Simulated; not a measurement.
## HfCo: from a trial structure to a relaxed crystal

Level of theory: DFT PBE, scalar-relativistic, plane waves, PAW. Cutoff 420 eV, Γ-centred k mesh, Gaussian smearing, no spin polarisation in the final step.

The start puts HfCo on the nickel arsenide structure type (P6_3/mmc, No. 194), with Hf in place of Ni, Co in place of As, at a guessed volume.

```
CELL_PARAMETERS angstrom
3.64207 0.00000 0.00000
-1.82103 3.15412 0.00000
0.00000 0.00000 5.20295
ATOMIC_POSITIONS crystal
Hf 0.00000 0.00000 0.00000
Hf 0.00000 0.00000 0.50000
Co 0.33333 0.66667 0.25000
Co 0.66667 0.33333 0.75000
```

Cell and atoms relax at zero pressure; the relaxation can't lower the symmetry of the start. After a coarse first stage the cell is made exact in the group found at 0.06 Å.

Formation energies are uncorrected and refer to the elements' standard structures at the same level.

**Question.** Which crystal results?

**Answer.** It keeps P6_3/mmc (No. 194), but not the shape of the type it started on. Conventional cell: a = 3.273 Å, c = 7.167 Å. Hf is coordinated by 6 Co at 2.60 Å; Co is coordinated by 6 Hf at 2.60 Å.

```
Hf Co
1.0
     3.27261    0.00000    0.00000
    -1.63631    2.83417    0.00000
     0.00000    0.00000    7.16685
Hf Co
2 2
Direct
  0.00000 0.00000 0.00000
  0.00000 0.00000 0.50000
  0.33333 0.66667 0.25000
  0.66667 0.33333 0.75000
```

**Question.** What are its volume, energy, density and gap?

**Answer.** The volume per atom is 16.62 Å³, the density is 11.86 g/cm³ and the energy over the elements is -0.07 eV/atom. The gap on the 18×18×8 mesh is 0 eV (a metal).

The final run used a 18×18×8 mesh on its 4-atom cell and 0.10 eV smearing. The k mesh leaves about 4 meV/atom of noise in metals. Spin–orbit coupling is left out. Symmetry constrained the relaxation, so the result can be a saddle point.

Cost: 3 runs of about 2.3 core-minutes in all, on Intel Xeon 6975P-C (Granite Rapids) (shared hosts).